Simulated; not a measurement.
# LiH₄BrO₂ under strain — 17O NMR of the central transition

Cell: a COD entry, relaxed with PBE at fixed cell and then changed (xy engineering shear strain of +4 %).

```
Li H Br O
1.0
     5.30010    0.10600    0.00000
     2.76246    5.87704    0.00000
     0.94098    2.73306    5.73390
Li H Br O
2 8 2 4
Direct
  0.30640 0.38535 0.48033
  0.69360 0.61465 0.51967
  0.03122 0.86180 0.27785
  0.96878 0.13820 0.72215
  0.79651 0.34662 0.28165
  0.20349 0.65338 0.71835
  0.58486 0.61532 0.13142
  0.41514 0.38468 0.86858
  0.92654 0.76563 0.13429
  0.07346 0.23437 0.86571
  0.24927 0.12358 0.22848
  0.75073 0.87642 0.77152
  0.98427 0.72131 0.29385
  0.01573 0.27869 0.70615
  0.61682 0.47803 0.29001
  0.38318 0.52197 0.70999
```

Atoms are numbered from 1 in the order listed; like atoms form one site, named after its first atom.

Computed with an electronic-structure code: DFT, PBE, plane waves and PAW, scalar-relativistic, 420 eV cutoff, Γ-centred 5×4×4 k-points, Fermi–Dirac smearing 0.02 eV.

17O has I = 5/2 and Q = -25.58 mb (Pyykkö 2018); at 9.4 T its Larmor frequency is ν₀ = 54.3 MHz. Only the quadrupole interaction is simulated: positions count from each site's isotropic chemical shift, and J coupling is left out, as are shift anisotropy and dipolar coupling, which fast spinning averages.

(1) Simulate the second-order pattern (fast magic-angle spinning, Gaussian broadening 0.5 kHz) of site O13 (2 H at 0.99–1.01 Å, 2 Li at 2.03–2.08 Å).

## Answers

(1) The calculation gives C_Q = 8.73 MHz and η = 0.76, so ν_Q = 1.31 MHz and the centre of gravity lies at -186 ppm (-10.1 kHz).

| offset (kHz) | height |
| --- | --- |
| -24.37 | 0 |
| -23.54 | 1 |
| -22.72 | 7 |
| -21.89 | 8 |
| -21.06 | 10 |
| -20.24 | 19 |
| -19.41 | 20 |
| -18.59 | 21 |
| -17.76 | 22 |
| -16.93 | 23 |
| -16.11 | 25 |
| -15.28 | 27 |
| -14.46 | 29 |
| -13.63 | 33 |
| -12.80 | 59 |
| -11.98 | 100 |
| -11.15 | 78 |
| -10.32 | 75 |
| -9.50 | 87 |
| -8.67 | 69 |
| -7.85 | 56 |
| -7.02 | 49 |
| -6.19 | 44 |
| -5.37 | 40 |
| -4.54 | 37 |
| -3.72 | 35 |
| -2.89 | 33 |
| -2.06 | 31 |
| -1.24 | 30 |
| -0.41 | 22 |
| 0.42 | 1 |
| 1.24 | 0 |

The atoms aren't relaxed in the changed cell (largest force 0.9 eV/Å).

Timing: the run behind this (16 atoms in its input) took 37 s (wall time) on one thread of Arm Neoverse N1. Launch command: `dft run input.yaml --threads 1 --pin off --max-ram 2560MiB --backend cpu --events-out ev --progress --plain --runs-dir out`. The host was shared, and the program was a development build.
